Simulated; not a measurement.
Theory: DFT PBE, scalar-relativistic, plane waves, PAW. Cutoff 420 eV, Γ-centred meshes of about 0.25 Å⁻¹ or finer for metals and 0.3 Å⁻¹ for insulators (2π included), Gaussian smearing. No spin polarisation.

These are static total energies at zero pressure.

Two relaxed structures of In₄PtSe:

A.

```
CELL_PARAMETERS angstrom
4.01294 0.00000 0.00000
-2.00647 3.47531 0.00000
0.00000 0.00000 11.29072
ATOMIC_POSITIONS crystal
In 0.66667 0.33333 0.87032
In 0.33333 0.66667 0.12968
In 0.33333 0.66667 0.66138
In 0.66667 0.33333 0.33862
Pt 0.00000 0.00000 0.00000
Se 0.00000 0.00000 0.50000
```

B.

```
CELL_PARAMETERS angstrom
4.72962 0.00000 0.00000
0.00000 4.72962 0.00000
0.00000 0.00000 7.13584
ATOMIC_POSITIONS crystal
In 0.00000 0.50000 0.78001
In 0.50000 0.00000 0.78001
In 0.00000 0.50000 0.21999
In 0.50000 0.00000 0.21999
Pt 0.00000 0.00000 0.00000
Se 0.50000 0.50000 0.50000
```

Question: Which would you expect to be lower, and how large is the difference?

Answer: B is lower, by 8 meV/atom. A has space group P-3m1 (No. 164), 26.2 Å³/atom and no gap on its mesh; B has space group P4/mmm (No. 123), 26.6 Å³/atom and no gap. Counting In or Pt atoms around Se (for each partner element, those within 1.25 times its shortest distance or 1.15 times the sum of covalent radii, where it is the nearest in units of that sum or under 1.3; the shortest distance is added where it is long for a bond), A has Se 6 and B has Se 8 from 3.1 Å. Both come from trial cells of a structure search.

The k mesh leaves some 4 meV/atom of noise in the energy of each metallic cell. Spin–orbit coupling, which can matter for Pt, is left out. Trial moments fell under 0.15 μB along the way in P-3m1 and P4/mmm; another start might hold them. B has imaginary phonons (to 29i cm⁻¹ on its k mesh, which matters in a metal), so it may be a saddle point. Other cells relaxed within their symmetry can be saddle points.

Wall times, where recorded: PBE single point (4 runs, 6 atoms), 29 to 44 s each on one thread; PBE cell relaxation (2 runs, 6 atoms), 2.4 to 3.8 min each on one thread; PBE phonon run, 12 min on 3 threads. They ran on Intel Xeon Platinum 8259CL (Skylake/Cascade Lake). Launch command of the longest: `dft run input.yaml --threads 3 --pin off --max-ram 7680MiB --backend cpu --events-out ev --progress --plain --runs-dir out`. Each time covers all that its run computed. The hosts were shared, and the program was a development build.
